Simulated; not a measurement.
# Structure optimisation: rhodium, dhcp

Theory: DFT, revPBE, plane waves (420 eV) with PAW, scalar-relativistic. (PAW data from PBE, frozen cores regenerated.)

k-point mesh 13×13×4, Fermi-Dirac smearing 0.1 eV, no spin polarisation. Cell and atoms relax.

Starting structure:

```xyz
4
Lattice="2.6892 0.0000 0.0000 -1.3446 2.3289 0.0000 0.0000 0.0000 8.7829" Properties=species:S:1:pos:R:3 pbc="T T T"
Rh    0.0000    0.0000    0.0000
Rh    0.0000    0.0000    4.3915
Rh    0.0000    1.5526    2.1957
Rh    1.3446    0.7763    6.5872
```

Task: The pressure at the start is 10.0 GPa. By how much does the volume change?

Result: From 13.75 to 14.28 Å³ per atom, 3.8 %. The final cell has a = 2.725 Å, c = 8.885 Å (c/a = 3.261).

Task: How much energy does the relaxation gain?

Result: 15.9 meV per atom.

Cost: the revPBE relaxation behind this (4 atoms in its input) took 16 s (wall time) on 2 threads of Arm Neoverse V1. The host was shared, and the program was a development build.
